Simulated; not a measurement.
This is a relaxation of cell and atoms with the program on InGaN2 as one 8-atom ordering (Pmn2_1) on the zincblende lattice; the level of theory is r2SCAN. The starting cell comes from a relaxation with PBE.

```yaml
crystal:
  lattice:
    - [3.3767738446, 0.0, 0.0]
    - [0.0, 6.8263994527, 0.0]
    - [0.0, 0.0, 4.7802944942]
  atoms:
    - { symbol: Ga, position: [0.0, 0.6158238197, 0.0036492483] }
    - { symbol: "N", position: [0.5, 0.6056847026, 0.7736757906] }
    - { symbol: Ga, position: [0.5, 0.3841761803, 0.5036492483] }
    - { symbol: "N", position: [0.0, 0.3943152974, 0.2736757906] }
    - { symbol: In, position: [0.0, 0.1361513846, 0.0012605046] }
    - { symbol: "N", position: [0.5, 0.1413618627, 0.7214144566] }
    - { symbol: In, position: [0.5, 0.8638486154, 0.5012605046] }
    - { symbol: "N", position: [0.0, 0.8586381373, 0.2214144566] }
kpoints:
  mp_grid: { grid: [8, 4, 6] }
hamiltonian:
  xc: r2scan
scf:
  occupations: { method: fermi_dirac, width: 0.02 }
relax:
  f_tol: 0.005
  cell: {}
output:
  write_density: true
  write_potential: true
  elf: true
  volumetric_format: npy
```

The trajectory has 6 recorded frames, each with fractional positions and then forces in eV/Å along x, y and z. Some frames, the last among them, repeat a geometry solved again on a basis re-selected at its cell; pressure is positive in compression.

Step 1: energy 0.0 meV/atom from step 1, largest force component 0.055 eV/Å, pressure -4.87 GPa; a = 3.377 Å, b = 6.826 Å, c = 4.780 Å, α = 90.00°, β = 90.00°, γ = 90.00°
```
Ga 0.0000 0.6158 0.0036     0.000   0.012   0.055
N  0.5000 0.6057 0.7737     0.000  -0.033  -0.011
Ga 0.5000 0.3842 0.5036     0.000  -0.012   0.055
N  0.0000 0.3943 0.2737     0.000   0.033  -0.011
In 0.0000 0.1362 0.0013     0.000   0.005  -0.037
N  0.5000 0.1414 0.7214     0.000   0.053  -0.007
In 0.5000 0.8638 0.5013     0.000  -0.005  -0.037
N  0.0000 0.8586 0.2214     0.000  -0.053  -0.007
```

Step 2: energy -6.5 meV/atom from step 1, largest force component 0.144 eV/Å, pressure -0.55 GPa; a = 3.345 Å, b = 6.766 Å, c = 4.734 Å, α = 90.00°, β = 90.00°, γ = 90.00°
```
Ga 0.0000 0.6162 0.0037     0.000   0.007   0.020
N  0.5000 0.6062 0.7731     0.000  -0.111   0.066
Ga 0.5000 0.3838 0.5037     0.000  -0.007   0.020
N  0.0000 0.3938 0.2731     0.000   0.111   0.066
In 0.0000 0.1363 0.0013     0.000   0.001   0.006
N  0.5000 0.1404 0.7218     0.000   0.144  -0.093
In 0.5000 0.8637 0.5013     0.000  -0.001   0.006
N  0.0000 0.8596 0.2218     0.000  -0.144  -0.093
```

Step 3: energy -7.0 meV/atom from step 1, largest force component 0.025 eV/Å, pressure +0.01 GPa; a = 3.339 Å, b = 6.759 Å, c = 4.729 Å, α = 90.00°, β = 90.00°, γ = 90.00°
```
Ga 0.0000 0.6155 0.0037     0.000   0.018   0.004
N  0.5000 0.6053 0.7742     0.000  -0.025   0.008
Ga 0.5000 0.3845 0.5037     0.000  -0.018   0.004
N  0.0000 0.3947 0.2742     0.000   0.025   0.008
In 0.0000 0.1367 0.0016     0.000  -0.018   0.008
N  0.5000 0.1415 0.7206     0.000   0.014  -0.020
In 0.5000 0.8633 0.5016     0.000   0.018   0.008
N  0.0000 0.8585 0.2206     0.000  -0.014  -0.020
```

Step 4: energy -7.0 meV/atom from step 1, largest force component 0.006 eV/Å, pressure +0.01 GPa; a = 3.339 Å, b = 6.764 Å, c = 4.726 Å, α = 90.00°, β = 90.00°, γ = 90.00°
```
Ga 0.0000 0.6157 0.0036     0.000  -0.005  -0.001
N  0.5000 0.6050 0.7741     0.000   0.005   0.003
Ga 0.5000 0.3843 0.5036     0.000   0.005  -0.001
N  0.0000 0.3950 0.2741     0.000  -0.005   0.003
In 0.0000 0.1366 0.0019     0.000   0.005   0.004
N  0.5000 0.1416 0.7204     0.000  -0.006  -0.006
In 0.5000 0.8634 0.5019     0.000  -0.005   0.004
N  0.0000 0.8584 0.2204     0.000   0.006  -0.006
```

Step 5: energy -7.0 meV/atom from step 1, largest force component 0.001 eV/Å, pressure 0.00 GPa; a = 3.339 Å, b = 6.762 Å, c = 4.726 Å, α = 90.00°, β = 90.00°, γ = 90.00°
```
Ga 0.0000 0.6156 0.0036     0.000   0.001   0.000
N  0.5000 0.6050 0.7742     0.000   0.001  -0.001
Ga 0.5000 0.3844 0.5036     0.000  -0.001   0.000
N  0.0000 0.3950 0.2742     0.000  -0.001  -0.001
In 0.0000 0.1367 0.0018     0.000   0.000   0.001
N  0.5000 0.1416 0.7203     0.000  -0.001  -0.001
In 0.5000 0.8633 0.5018     0.000   0.000   0.001
N  0.0000 0.8584 0.2203     0.000   0.001  -0.001
```

Step 6: energy -6.8 meV/atom from step 1, largest force component 0.001 eV/Å, pressure -0.01 GPa; a = 3.339 Å, b = 6.762 Å, c = 4.726 Å, α = 90.00°, β = 90.00°, γ = 90.00°
```
Ga 0.0000 0.6156 0.0036     0.000   0.001   0.000
N  0.5000 0.6050 0.7742     0.000   0.001  -0.001
Ga 0.5000 0.3844 0.5036     0.000  -0.001   0.000
N  0.0000 0.3950 0.2742     0.000  -0.001  -0.001
In 0.0000 0.1367 0.0018     0.000   0.000   0.001
N  0.5000 0.1416 0.7203     0.000  -0.001  -0.001
In 0.5000 0.8633 0.5018     0.000   0.000   0.001
N  0.0000 0.8584 0.2203     0.000   0.001  -0.001
```

In 5 steps the volume changed by -3.1 %; between the first SCF and the last, each on a basis chosen for its cell, the energy fell by 6.8 meV an atom. Final cell: it is orthorhombic, Pmn2_1 (No. 31); a = 3.339 Å, b = 6.762 Å, c = 4.726 Å in the conventional setting, 13.34 Å³ an atom. Ga is surrounded by 4 N at 1.93–1.99 Å; N is surrounded by 3 Ga at 1.97–1.99 Å and 1 In at 2.17 Å; In is surrounded by 4 N at 2.14–2.17 Å; N is surrounded by 1 Ga at 1.93 Å and 3 In at 2.14–2.15 Å.

Run as `dft run input.yaml --threads 4 --pin off --max-ram 6451MiB --backend cpu --events-out ev --progress --plain --runs-dir out`. Wall time 83 s on 4 threads of Arm Neoverse V2, on a shared host; peak host memory 0.79 GiB.

The structure was generated, not taken from experiment, and needn't be the ground state; spin polarisation is off.
